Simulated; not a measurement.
Forms of ZrInSe₃: one energy to predict

All numbers below come from DFT PBE, scalar-relativistic, plane waves, PAW. All cells share a 420 eV cutoff and Γ-centred k meshes spaced at most about 0.3 Å⁻¹ (about 0.25 or finer for metals, 2π included). No spin polarisation.

Temperature and zero-point effects are left out. Rows are sorted by volume; energies count from the lowest form computed. Coordination counts Se atoms around In and Zr (those within 1.25 times the shortest such distance or 1.15 times the sum of covalent radii, 1.27 where that leaves under three; a plus sign parts nearer from farther groups).

```
row                form    source  atoms  coordination  V (Å³/atom)  gap on mesh (eV)  ΔE (meV/atom)
  1                Cmcm  invented     10  Zr 6, In 2+6         25.3                 0             50
  2                 R3m  invented      5  Zr 6, In 3+3         26.8                 0             23
  3  ilmenite type, R-3  invented     10  Zr 6, In 3+3         26.9                 0              0
  4                 R-3  invented     10    Zr 6, In 3         27.9              0.61              ?
  5                 R3m  invented      5    Zr 6, In 4         28.2                 0             14
```

The cell of row 4:

```cif
data_structure
_symmetry_space_group_name_H-M 'R-3:H'
_symmetry_Int_Tables_number 148
_cell_length_a 7.0204
_cell_length_b 7.0204
_cell_length_c 19.5843
_cell_angle_alpha 90.000
_cell_angle_beta 90.000
_cell_angle_gamma 120.000
_cell_volume 835.93
loop_
_atom_site_label
_atom_site_type_symbol
_atom_site_symmetry_multiplicity
_atom_site_Wyckoff_symbol
_atom_site_fract_x
_atom_site_fract_y
_atom_site_fract_z
_atom_site_occupancy
Zr1 Zr 6 c 0.33333 0.66667 0.00200 1
In1 In 6 c 0.00000 0.00000 0.07310 1
Se1 Se 18 f 0.99649 0.61528 0.08333 1
```

Task: Estimate the missing energy, and say where the row ranks.

Result: 19 meV/atom, which puts it level, within the accuracy, with row 5 and level, within the accuracy, with row 2. Counting Se atoms around In and Zr, row 4 has Zr 6, In 3 and the lowest form (row 3) has Zr 6, In 3+3.

An observed structure of this formula, if there is one, may be missing.

No dispersion correction is applied, so the spacing and binding between layers, chains or molecules are poorly described (R3m at 28.2 Å³/atom, R-3 at 27.9 Å³/atom, R3m at 26.8 Å³/atom), and this can change margins and order among such cells. Kohn–Sham gaps at this level usually fall short of measured ones. In R3m at 28.2 Å³/atom, R3m at 26.8 Å³/atom an odd number of electrons in the primitive cell allows no gap without spin; a larger cell or a magnetic state could open one. A magnetic state wasn't ruled out in cells without spin, among them R3m at 28.2 Å³/atom, R3m at 26.8 Å³/atom. Cells relaxed within their symmetry can be saddle points. Some types were kept out of the candidates beforehand, so the set may lack a known form.
